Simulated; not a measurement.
# MgTe: a single-point run

Wanted: a converged single-point run for MgTe, and a check of what comes out. The structure is shown as the input types it. The cell is built on a prototype (zincblende) and needn't be the phase found in nature.

Computed with an electronic-structure code (density functional or hybrid calculation with the settings of its input, plane waves (as first typed), unless a step's input says otherwise).

3 further runs of the same task are left out: 1 for a known fault of the program, 2 that didn't finish.

**1. The structure to begin with**

Symmetry: F-43m, No. 216, cubic system. Conventional cell: a = 6.466 Å, b = 6.466 Å, c = 6.466 Å, α = 90.00°, β = 90.00°, γ = 90.00°. Around Mg (site symmetry -43m) lie 4 Te at 2.80 Å. Te (site symmetry -43m) is surrounded by 4 Mg at 2.80 Å.

Coordinates:

```cif
data_structure
_symmetry_space_group_name_H-M 'F-43m'
_symmetry_Int_Tables_number 216
_cell_length_a 6.4662
_cell_length_b 6.4662
_cell_length_c 6.4662
_cell_angle_alpha 90.000
_cell_angle_beta 90.000
_cell_angle_gamma 90.000
_cell_volume 270.37
loop_
_atom_site_label
_atom_site_type_symbol
_atom_site_symmetry_multiplicity
_atom_site_Wyckoff_symbol
_atom_site_fract_x
_atom_site_fract_y
_atom_site_fract_z
_atom_site_occupancy
Mg1 Mg 4 a 0.00000 0.00000 0.00000 1
Te1 Te 4 d 0.25000 0.25000 0.75000 1
```

**2. Input and run**

Input file input.yaml:

```yaml
crystal:
  lattice:
    - [0.0, 3.2331115461, 3.2331115461]
    - [3.2331115461, 0.0, 3.2331115461]
    - [3.2331115461, 3.2331115461, 0.0]
  atoms:
    - { symbol: Mg, position: [0.0, 0.0, 0.0] }
    - { symbol: Te, position: [0.25, 0.25, 0.25] }
kpoints:
  mp_grid: { grid: [6, 6, 6] }
hamiltonian:
  xc: pbesol
scf:
  occupations: { method: fixed }
  n_extra_bands: 4
  max_iter: 77
output:
  forces: true
  stress: true
  eigenvalues: true
basis:
  ecutwfc: 40
```

On the command line:

```sh
dft run input.yaml --threads 4 --pin off --max-ram 3686MiB --backend cpu --events-out ev --progress --plain --runs-dir out
```

**Question.** How will this run end, and is anything wrong with its input?

This run ends as converged, with warnings (band overlap at count, cutoff below recommended, metallic iterate). It gives a pressure of -170 GPa, which is large.

Look at the input: basis.ecutwfc is 40. The basis cutoff is far too low: the plane waves can't represent the orbitals near the cores. The potentials' recommended cutoff is 420 eV.

Run again and compare: delete basis.ecutwfc (the default then holds).

Of two timed runs behind this (inputs of 2 atoms), the shorter took 0.77 s of wall time and the longer 2.1 s, on 4 threads (processor not recorded). For example: PBEsol single point, 2.1 s. The program was a development build.
